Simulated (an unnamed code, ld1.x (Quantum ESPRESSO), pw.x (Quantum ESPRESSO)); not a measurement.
**Equation-of-state test of one TM potential (potassium)**

- Element: K
- Generator: ld1.x (Quantum ESPRESSO) 7.5
- Type: norm-conserving Troullier–Martins (Kleinman–Bylander form)
- Functional: LDA (PW92)
- Relativity: scalar-relativistic
- Frozen core: [Ar]
- Valence charge: 1
- Reference configuration: 4s1 4p0
- Partial waves: 4s (bound): rc 3.50 bohr; 4p (bound, empty): rc 4.05 bohr; 3d channel at -0.15 Ry: rc 4.20 bohr
- Local potential: all-electron potential smoothed inside 3.50 bohr (lloc = -1)
- Core correction: Bessel-smoothed model core inside 2.80 bohr

Crystal test: fcc K in pw.x 7.5, no spin, 9³ k-points, Fermi–Dirac smearing 0.01 Ry, cutoffs 50/200 Ry. The reference is all-electron LAPW (unnamed code) with the same functional, mesh and smearing; V0 and B0 come from Birch–Murnaghan fits to the pressures at five volumes. Errors are pseudo minus all-electron; Δ is the rms difference of the E(V) curves that follow from these fits, minima aligned, over ±6 % about the mean V0. Mesh and smearing are coarse, so the numbers serve the comparison and aren't converged zero-temperature values; the lattice is a test structure that the element need not adopt.

```json
{"V (Å³/atom)": "61.457", "P all-electron (GPa)": "0.23", "P pseudo (GPa)": "0.17"}
{"V (Å³/atom)": "63.075", "P all-electron (GPa)": "0.10", "P pseudo (GPa)": "0.05"}
{"V (Å³/atom)": "64.692", "P all-electron (GPa)": "-0.01", "P pseudo (GPa)": "-0.07"}
{"V (Å³/atom)": "66.309", "P all-electron (GPa)": "-0.11", "P pseudo (GPa)": "-0.16"}
{"V (Å³/atom)": "67.927", "P all-electron (GPa)": "-0.20", "P pseudo (GPa)": "-0.25"}
```

All-electron: a0 = 6.368 Å (V0 = 64.55 Å³/atom), B0 = 4.4 GPa.

Pseudopotential: mean pressure error (GPa): -0.06; a0 (Å): 6.341; a0 error (%): -0.42; B0 error (%): +2.3; Δ (meV/atom): 0.8. The logarithmic derivative shows an extra or strongly shifted pseudo pole above the reference energy (s near 1.11 Ry).

Task: At the middle volume, how do free energy and pressure move when the wave cutoff is lowered (ecutrho kept at four times it)?

Result:

```tsv
cutoff (Ry)	shift of F (meV/atom)	shift of P (GPa)
22	+0.0	+0.00
30	+0.0	+0.00
40	-0.0	+0.00
```

The run at the middle volume (35 k-points, 5 iterations) took about 7.6 s on one core of a shared host (Neoverse-V1, 32 threads, 247 GiB, load 18).
